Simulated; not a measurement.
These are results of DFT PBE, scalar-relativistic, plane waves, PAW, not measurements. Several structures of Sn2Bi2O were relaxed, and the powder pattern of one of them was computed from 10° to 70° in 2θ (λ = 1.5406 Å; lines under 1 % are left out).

Cu Kα1 powder pattern (kinematic, no thermal factors).
2θ (°) (relative intensity): 15.52 (5), 23.38 (8), 27.57 (22), 28.68 (22), 31.34 (20), 31.79 (100), 36.45 (22), 39.46 (4), 42.22 (6), 48.74 (26), 48.81 (18), 51.47 (2), 54.74 (5), 56.07 (7), 56.41 (2), 56.91 (3), 57.54 (3), 59.10 (20), 59.38 (17), 62.37 (5), 63.92 (10), 64.44 (6), 66.42 (2)

Task: Which structure gives it?
A.

Space group Amm2 (No. 38). a = 5.859 Å, b = 7.616 Å, c = 6.716 Å, α = 90.00°, β = 90.00°, γ = 90.00°
```json
{"atom": "Sn", "site": "4d", "symmetry": "m..", "x": "0.0000", "y": "0.7511", "z": "0.4776"}
{"atom": "Bi", "site": "4e", "symmetry": "m..", "x": "0.5000", "y": "0.2020", "z": "0.7370"}
{"atom": "O", "site": "2a", "symmetry": "mm2", "x": "0.0000", "y": "0.0000", "z": "0.0707"}
```

B.

Space group P-6m2 (No. 187). a = 3.733 Å, b = 3.733 Å, c = 11.408 Å, α = 90.00°, β = 90.00°, γ = 120.00°
```csv
atom,site,symmetry,x,y,z
Sn,1a,-6m2,0.0000,0.0000,0.0000
Sn,1d,-6m2,0.3333,0.6667,0.5000
Bi,2i,3m.,0.6667,0.3333,0.2200
O,1b,-6m2,0.0000,0.0000,0.5000
```

C.

Space group P4/nmm:1 (No. 129). a = 3.753 Å, b = 3.753 Å, c = 19.629 Å, α = 90.00°, β = 90.00°, γ = 90.00°
```tsv
atom	site	symmetry	x	y	z
Sn	2c	4mm	0.0000	0.5000	0.0538
Sn	2c	4mm	0.5000	0.0000	0.3131
Bi	2c	4mm	0.5000	0.0000	0.1585
Bi	2c	4mm	0.0000	0.5000	0.4301
O	2b	-4m2	0.0000	0.0000	0.5000
```

Result: B. Its strongest line, at 2θ = 31.79°, has d = λ/(2 sin θ) = 2.813 Å and is the (1 0 2) reflection of the conventional P-6m2 cell with a = 3.733 Å, c = 11.408 Å. The others have their strongest lines at 30.7° (A); 33.0° (C).

The cells needn't be stable.
